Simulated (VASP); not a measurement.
Crystal: CeO.

```
CELL_PARAMETERS angstrom
2.88810 0.00000 0.00000
0.00000 2.88810 0.00000
0.00000 0.00000 2.88810
ATOMIC_POSITIONS crystal
Ce 0.00000 0.00000 0.00000
O 0.50000 0.50000 0.50000
```

The cell comes from a database or a generator and needn't be the stable form of this composition.

Base run:

```yaml
Program: VASP 6.6.1
Functional: PBEsol
Potentials_or_basis: VASP PAW PBE potentials, release 64 (Ce, O)
Cutoff: 520 eV
k_mesh: 7 × 7 × 7
Occupations: gaussian, width 0.05 eV
Spin: collinear spin, zero start
Starting_moments: "[0.0, 0.0] μB"
Hubbard_terms: Ce f U = 2 eV
```

Its results: band gap on the k mesh none (metal or under the smearing width); pressure 34.9 GPa; net moment 0.00 μB per cell.

Problem. The run is repeated on the same cell with these changes: spin from collinear spin, zero start to collinear spin, ferromagnetic start; moments at the start from [0.0, 0.0] to [1.0, 0.0]. What comes out?

Solution. Band gap on the k mesh none (metal or under the smearing width); pressure 38.2 GPa; net moment 0.99 μB per cell; site moments Ce +0.95; O -0.02 μB.

Caveats: the magnetic or orbital state may not be the lowest; the pressure on the cell as given is tens of GPa; the PAW data sets were made with another functional, which shifts forces and pressure a little; spin-orbit coupling is left out, which moves the levels of the heavy elements.

Not every run made on this cell is shown here.

Timing: of two timed runs behind this (PBEsol+U single point; inputs of 2 atoms), the shorter took 16 s of wall time and the longer 19 s, on one MPI rank of AMD EPYC 9R45 (Zen 5) or Intel Xeon Platinum 8488C (Sapphire Rapids). Launch command: `mpirun -np 1 vasp_std > vasp.out`. The hosts were shared with other jobs, which can slow a run.
